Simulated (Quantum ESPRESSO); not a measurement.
# GaP (F-43m): zone-centre phonons, part 2 of 5

Which modes does GaP (F-43m) have at the zone centre?

Quantum ESPRESSO 7.5; DFT PBE, scalar-relativistic, plane waves, PseudoDojo norm-conserving pseudopotentials.

So far, gap on the k-mesh (eV): step 2 (a probe with smearing) 1.65; step 3 (relaxation) 1.56.

## Step 5: Zone-centre response

At q = 0 one unit cell holds all displacements; symmetry groups them into irreducible representations that are solved one by one. The response to a field gives ε∞ and the Born charges, which polar modes need.

ph.in

```
phonons
 &inputph
    prefix='x',
    outdir='./tmp',
    fildyn='g.dyn',
    tr2_ph=1.0d-18,
    epsil=.true.,
 /
0.000000000000 0.000000000000 0.000000000000
```

The run is started by

```
OMP_NUM_THREADS=1 mpirun -n 4 ph.x -nk 4 -in ph.in > ph.out
```

The program printed:

```text
[banners, grids, parts of the stress and lines that vanish by symmetry left out]
[banner, memory and clock lines left out]
Program PHONON v.7.5

     ./tmp/x.save/

     IMPORTANT: XC functional enforced from input :
     Exchange-correlation= PBE
                           (   1   4   3   4   0   0   0)
     Any further DFT definition will be discarded
     Please, verify this is what you really want

     G-vector sticks info

     Reading collected, re-writing distributed wavefunctions in ./tmp/

     Number and degeneracy of irreps per q-point
       N         xq(1)         xq(2)         xq(3)   N irreps
       1   0.000000000   0.000000000   0.000000000       2
        3   3

     Calculation of q =    0.0000000   0.0000000   0.0000000

     phonons

     bravais-lattice index     =            0
     lattice parameter (alat)  =       7.3602  a.u.
     unit-cell volume          =     281.9398 (a.u.)^3
     number of atoms/cell      =            2
     number of atomic types    =            2
     kinetic-energy cut-off    =      88.0000  Ry
     charge density cut-off    =     352.0000  Ry
     convergence threshold     =      1.0E-18
     beta                      =       0.7000
     number of iterations used =            4
     Exchange-correlation= PBE
                           (   1   4   3   4   0   0   0)

     celldm(1)=    7.36021  celldm(2)=    0.00000  celldm(3)=    0.00000
     celldm(4)=    0.00000  celldm(5)=    0.00000  celldm(6)=    0.00000

     crystal axes: (cart. coord. in units of alat)
               a(1) = ( -0.7071  0.0000  0.7071 )
               a(2) = (  0.0000  0.7071  0.7071 )
               a(3) = ( -0.7071  0.7071  0.0000 )

     reciprocal axes: (cart. coord. in units 2 pi/alat)
               b(1) = ( -0.7071 -0.7071  0.7071 )
               b(2) = (  0.7071  0.7071  0.7071 )
               b(3) = ( -0.7071  0.7071 -0.7071 )

     Atoms inside the unit cell:

     Cartesian axes

     site n.  atom      mass           positions (alat units)
        1  Ga     69.7230   tau(    1) = (    0.00000    0.00000    0.00000  )
        2  P      30.9738   tau(    2) = (   -0.35355    0.35355    0.35355  )

     Computing dynamical matrix for
                    q = (   0.0000000   0.0000000   0.0000000 )

     25 Sym.Ops. (with q -> -q+G )

     G cutoff =  483.0186  (  31283 G-vectors)     FFT grid: ( 45, 45, 45)
     number of k points=    29
                       cart. coord. in units 2pi/alat
        k(    1) = (   0.0000000   0.0000000   0.0000000), wk =   0.0039062
        k(    2) = (  -0.0883883   0.0883883  -0.0883883), wk =   0.0312500
        k(    3) = (  -0.1767767   0.1767767  -0.1767767), wk =   0.0312500
        [... further k-points left out ...]

     PseudoPot. # 1 for Ga read from file:
     ./pseudo/Ga.upf
     Pseudo is Norm-conserving + core correction, Zval = 13.0
     Using radial grid of 1902 points,  6 beta functions with:
                l(1) =   0
                l(2) =   0
                l(3) =   1
                l(4) =   1
                l(5) =   2
                l(6) =   2

     PseudoPot. # 2 for P  read from file:
     ./pseudo/P.upf
     Pseudo is Norm-conserving + core correction, Zval =  5.0
     Using radial grid of 1298 points,  6 beta functions with:
                l(1) =   0
                l(2) =   0
                l(3) =   1
                l(4) =   1
                l(5) =   2
                l(6) =   2

     Mode symmetry, T_d (-43m)  point group:

     Electric field:
     Dielectric constant
     Born effective charges as d Force / d E

     Atomic displacements:
     There are    2 irreducible representations

     Representation     1      3 modes -  To be done

     Representation     2      3 modes -  To be done

     Alpha used in Ewald sum =   2.8000

     Electric Fields Calculation

      iter #   1   av.it.:   9.1
      thresh= 1.000E-02 alpha_mix =  0.700 |ddv_scf|^2 =  1.461E-07

      iter #   2   av.it.:  16.7
      thresh= 3.822E-05 alpha_mix =  0.700 |ddv_scf|^2 =  1.538E-08

      iter #   3   av.it.:  16.1
      thresh= 1.240E-05 alpha_mix =  0.700 |ddv_scf|^2 =  7.396E-10

      iter #   4   av.it.:  16.1
      thresh= 2.720E-06 alpha_mix =  0.700 |ddv_scf|^2 =  1.733E-11

      iter #   5   av.it.:  17.5
      thresh= 4.162E-07 alpha_mix =  0.700 |ddv_scf|^2 =  1.828E-12

      iter #   6   av.it.:  17.1
      thresh= 1.352E-07 alpha_mix =  0.700 |ddv_scf|^2 =  2.159E-14

      iter #   7   av.it.:  16.7
      thresh= 1.469E-08 alpha_mix =  0.700 |ddv_scf|^2 =  9.381E-16

      iter #   8   av.it.:  17.1
      thresh= 3.063E-09 alpha_mix =  0.700 |ddv_scf|^2 =  1.524E-17

      iter #   9   av.it.:  17.0
      thresh= 3.903E-10 alpha_mix =  0.700 |ddv_scf|^2 =  1.744E-19

     End of electric fields calculation

          Dielectric constant in cartesian axis

          (      11.723751324      -0.000000000      -0.000000000 )
          (      -0.000000000      11.723751324       0.000000000 )
          (      -0.000000000       0.000000000      11.723751324 )

          Effective charges (d Force / dE) in cartesian axis without acoustic sum rule applied (asr)

           atom    1  Ga    Mean Z*:        2.19904
      Ex  (        2.19904       -0.00000        0.00000 )
      Ey  (        0.00000        2.19904       -0.00000 )
      Ez  (        0.00000       -0.00000        2.19904 )
           atom    2  P     Mean Z*:       -2.30913
      Ex  (       -2.30913       -0.00000       -0.00000 )
      Ey  (       -0.00000       -2.30913       -0.00000 )
      Ez  (       -0.00000       -0.00000       -2.30913 )

          Effective charges Sum: Mean:       -0.11009
             -0.11009       -0.00000        0.00000
             -0.00000       -0.11009       -0.00000
              0.00000       -0.00000       -0.11009

          Effective charges (d Force / dE) in cartesian axis with asr applied:
           atom    1  Ga    Mean Z*:        2.25408
      E*x (        2.25408        0.00000        0.00000 )
      E*y (        0.00000        2.25408        0.00000 )
      E*z (        0.00000        0.00000        2.25408 )
           atom    2  P     Mean Z*:       -2.25408
      E*x (       -2.25408       -0.00000       -0.00000 )
      E*y (       -0.00000       -2.25408       -0.00000 )
      E*z (       -0.00000       -0.00000       -2.25408 )

     Representation #   1 modes #   1   2   3

     Self-consistent Calculation

      iter #   1   av.it.:   7.8
      thresh= 1.000E-02 alpha_mix =  0.700 |ddv_scf|^2 =  4.437E-08

      iter #   2   av.it.:  16.9
      thresh= 2.107E-05 alpha_mix =  0.700 |ddv_scf|^2 =  3.811E-09

      iter #   3   av.it.:  16.8
      thresh= 6.173E-06 alpha_mix =  0.700 |ddv_scf|^2 =  6.844E-11

      iter #   4   av.it.:  17.3
      thresh= 8.273E-07 alpha_mix =  0.700 |ddv_scf|^2 =  7.902E-12

      iter #   5   av.it.:  17.3
      thresh= 2.811E-07 alpha_mix =  0.700 |ddv_scf|^2 =  2.554E-14

[...]
End of self-consistent calculation

     Convergence has been achieved

     Representation #   2 modes #   4   5   6

     Self-consistent Calculation

[...]
iter #   3   av.it.:  17.6
      thresh= 8.280E-05 alpha_mix =  0.700 |ddv_scf|^2 =  8.938E-10

      iter #   4   av.it.:  17.6
      thresh= 2.990E-06 alpha_mix =  0.700 |ddv_scf|^2 =  2.618E-11

      iter #   5   av.it.:  17.0
      thresh= 5.116E-07 alpha_mix =  0.700 |ddv_scf|^2 =  7.200E-13

      iter #   6   av.it.:  17.0
      thresh= 8.485E-08 alpha_mix =  0.700 |ddv_scf|^2 =  2.886E-14

      iter #   7   av.it.:  16.8
      thresh= 1.699E-08 alpha_mix =  0.700 |ddv_scf|^2 =  1.676E-15

      iter #   8   av.it.:  16.9
      thresh= 4.094E-09 alpha_mix =  0.700 |ddv_scf|^2 =  4.133E-17

      iter #   9   av.it.:  17.0
      thresh= 6.429E-10 alpha_mix =  0.700 |ddv_scf|^2 =  4.530E-19

     End of self-consistent calculation

     Convergence has been achieved

     Number of q in the star =    1
     List of q in the star:
          1   0.000000000   0.000000000   0.000000000

          Dielectric constant in cartesian axis

          (      11.723751324      -0.000000000      -0.000000000 )
          (      -0.000000000      11.723751324       0.000000000 )
          (      -0.000000000       0.000000000      11.723751324 )

          Effective charges (d Force / dE) in cartesian axis without acoustic sum rule applied (asr)

           atom    1  Ga    Mean Z*:        2.19904
      Ex  (        2.19904       -0.00000        0.00000 )
      Ey  (        0.00000        2.19904       -0.00000 )
      Ez  (        0.00000       -0.00000        2.19904 )
           atom    2  P     Mean Z*:       -2.30913
      Ex  (       -2.30913       -0.00000       -0.00000 )
      Ey  (       -0.00000       -2.30913       -0.00000 )
      Ez  (       -0.00000       -0.00000       -2.30913 )

          Effective charges Sum: Mean:       -0.11009
             -0.11009       -0.00000        0.00000
             -0.00000       -0.11009       -0.00000
              0.00000       -0.00000       -0.11009

          Effective charges (d Force / dE) in cartesian axis with asr applied:
           atom    1  Ga    Mean Z*:        2.25408
      E*x (        2.25408        0.00000        0.00000 )
      E*y (        0.00000        2.25408        0.00000 )
      E*z (        0.00000        0.00000        2.25408 )
           atom    2  P     Mean Z*:       -2.25408
      E*x (       -2.25408       -0.00000       -0.00000 )
      E*y (       -0.00000       -2.25408       -0.00000 )
      E*z (       -0.00000       -0.00000       -2.25408 )

     Diagonalizing the dynamical matrix

     q = (    0.000000000   0.000000000   0.000000000 )

 **************************************************************************
     freq (    1) =      -0.091154 [THz] =      -3.040565 [cm-1]
     freq (    2) =      -0.091154 [THz] =      -3.040565 [cm-1]
     freq (    3) =      -0.091154 [THz] =      -3.040565 [cm-1]
     freq (    4) =      10.339791 [THz] =     344.898320 [cm-1]
     freq (    5) =      10.339791 [THz] =     344.898320 [cm-1]
     freq (    6) =      10.339791 [THz] =     344.898320 [cm-1]
 **************************************************************************

     Mode symmetry, T_d (-43m)  point group:

     freq (   1-   3) =         -3.0  [cm-1]   --> T_2  G_15 P_4   I+R
     freq (   4-   6) =        344.9  [cm-1]   --> T_2  G_15 P_4   I+R
```

It took 1.9 min on 4 MPI ranks of Intel Xeon 6975P-C (Granite Rapids), shared host; 7.6 min of CPU time.

This step gave:

```yaml
miss_of_the_charge_sum_rule: 0.1101 e
largest_acoustic_frequency_at_the_zone_centre_before_the_sum_rule: -3.04 cm⁻¹
highest_optical_zone_centre_mode_no_lo_to_term: 344.9 cm⁻¹
lowest_optical_zone_centre_mode: 344.9 cm⁻¹
mean_high_frequency_dielectric_constant: 11.72
largest_born_charge_in_size_third_of_the_trace: 2.309 e
```

Born charge (rows field, columns displacement), before the sum rule (e), principal values of the symmetric part by kind of site:

```csv
atom,atoms with these values,low,middle,high,mean
Ga1,1,2.20,2.20,2.20,2.20
P2,1,-2.31,-2.31,-2.31,-2.31
```

In full for P2:

```
-2.31  0.00  0.00
 0.00 -2.31  0.00
 0.00  0.00 -2.31
```

High-frequency dielectric tensor:

```
11.72  0.00  0.00
 0.00 11.72  0.00
 0.00  0.00 11.72
```

The acoustic modes at Γ come out as far as 3.0 cm⁻¹ from zero, where they should vanish, a small numerical error; the Born charges miss their sum rule by 0.11 e, too much: mesh or cutoff is short for the field response.

## Step 6: Zone-centre analysis

A rigid shift of the crystal must cost nothing, but grids and finite bases break this; the acoustic sum rule is imposed before the matrix is diagonalised again. With Born charges the intensities follow, and the static dielectric tensor.

dynmat.in

```
 &input
    fildyn='g.dyn',
    asr='simple',
    fileig='dynmat.eig',
    lperm=.true.,
 /
```

The run is started by

```
dynmat.x -in dynmat.in > dynmat.out
```

The program printed:

```text
[banner, memory and clock lines left out]
Program DYNMAT v.7.5

     Reading Dynamical Matrix from file g.dyn
     ...Force constants read
     ...epsilon and Z* read
     A direction for q was not specified:TO-LO splitting will be absent

     Polarizability (A^3 units)
     multiply by 0.218599 for Clausius-Mossotti correction
        35.653050   -0.000000   -0.000000
        -0.000000   35.653050    0.000000
        -0.000000    0.000000   35.653050

     IR activities are in (D/A)^2/amu units

# mode   [cm-1]    [THz]      IR
    1     -0.00   -0.0000    0.0000
    2     -0.00   -0.0000    0.0000
    3     -0.00   -0.0000    0.0000
    4    344.91   10.3400    5.4658
    5    344.91   10.3400    5.4658
    6    344.91   10.3400    5.4658

Electronic dielectric permittivity tensor (relative, adimensional)
        11.723751   -0.000000   -0.000000
        -0.000000   11.723751    0.000000
        -0.000000    0.000000   11.723751

 ... with zone-center polar mode contributions
        14.069298    0.000000    0.000000
         0.000000   14.069298    0.000000
         0.000000    0.000000   14.069298
```

Wall time 0.61 s (1 thread).

Numbers from this step:

| Item | Value |
| --- | --- |
| mean static dielectric constant | 14.07 |

Unit eigenvectors of the mass-weighted matrix after the sum rule; no LO-TO term. Modes at Γ, with each element's share of the kinetic energy:

```csv
mode,frequency (cm⁻¹),symmetry,Ga %,P %
1,0.0,acoustic,69,31
2,0.0,acoustic,69,31
3,0.0,acoustic,69,31
4,344.9,T2,31,69
5,344.9,T2,31,69
6,344.9,T2,31,69
```

Displacements in mode 5 (344.9 cm⁻¹), the largest set to 1:
```
Ga1  0.00  0.00 -0.44
P2   0.00  0.00  1.00
```

Degenerate modes summed, no LO-TO term. Infrared lines, with heights relative to the strongest:

| position (cm⁻¹) | lines merged | label | IR intensity, relative |
| --- | --- | --- | --- |
| 345 | 3 | T2 | 100 |

Static dielectric tensor (ions relaxed, fixed cell):

```
14.07  0.00  0.00
 0.00 14.07  0.00
 0.00  0.00 14.07
```

The rule moves no optical mode by more than 0.1 cm⁻¹.

[end of part 2 of 5]

[Host names and launcher messages were left out of these logs when they were recorded.]

[Logs are printed without paths, hosts, clocks, repeated set-up lines and the standing remarks that a program may print on its own settings, such as how far it seeks lower states.]

[Hosts, paths, dates, database ids (printed as entryN), source tags and the programs' standing remarks are cut or masked in the printed files.]
